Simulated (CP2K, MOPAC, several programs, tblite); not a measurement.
Energy against volume for SnCl2 built on the 3R-MoS2 prototype, at fixed shape and fractional coordinates, computed by several methods (PBE and r2SCAN, where shown, with plane waves in the unnamed code); the cell shown is that of r2SCAN+rVV10. With free coordinates or axes held, a curve is too stiff, and on another method's shape its minimum isn't the method's own volume. It is trigonal, R3m (No. 160); a = 4.008 Å, c = 18.732 Å in the conventional setting, 28.95 Å³ an atom. Around Sn lie 6 Cl at 2.87 Å; around Cl lie 3 Sn at 2.87 Å. Values at 0 K without nuclear motion; spin polarisation is off, and the phase may be a hypothetical one. Energies count from each curve's lowest point; fits are third-order Birch-Murnaghan.

```
Sn Cl
1.0
     2.00393    1.15697    6.24385
    -2.00393    1.15697    6.24385
     0.00000   -2.31394    6.24385
Sn Cl
1 2
Direct
  0.00008 0.00008 0.00008
  0.42411 0.42411 0.42411
  0.24247 0.24247 0.24247
```

PBE/DZVP (CP2K), on the shape of the cell shown:

| V (Å³/atom) | E (meV/atom) |
| --- | --- |
| 25.478 | 140.98 |
| 27.216 | 57.86 |
| 28.953 | 14.36 |
| 30.690 | 0.00 |
| 32.427 | 7.10 |

The run's fit wasn't accepted, so none is quoted.

GFN1-xTB (tblite), on the shape of the cell shown, as a cluster of 81 atoms at the zone centre:
```tsv
V (Å³/atom)	E (meV/atom)
25.478	0.00
27.216	48.85
28.953	134.88
30.690	246.31
32.427	369.47
```
The lowest point is an end point, so the minimum isn't bracketed.

PBE/SZV (CP2K), on the shape of the cell shown:
```csv
V (Å³/atom),E (meV/atom)
25.478,292.31
27.216,150.23
28.953,63.31
30.690,16.75
32.427,0.00
```
The lowest point is an end point, so the minimum isn't bracketed.

GFN2-xTB (tblite), on the shape of the cell shown, as a cluster of 81 atoms at the zone centre:
```tsv
V (Å³/atom)	E (meV/atom)
25.478	12.70
27.216	0.00
28.953	7.93
30.690	21.96
32.427	56.00
```
The points scatter about a smooth fit, a numerical artefact, so no fit is quoted.

PM7 (MOPAC), on the shape of the cell shown, as a cluster of 81 atoms at the zone centre:
```csv
V (Å³/atom),E (meV/atom)
25.478,0.00
27.216,112.34
28.953,236.00
30.690,368.15
32.427,506.72
```
The lowest point is an end point, so the minimum isn't bracketed.

Wall times, where recorded: PBE single point in CP2K (10 runs, 3 atoms), 6.6 to 14 s each on 2 threads. They ran on Arm Neoverse V1. The times give a sense of scale. The hosts were shared with other jobs, which can slow a run.
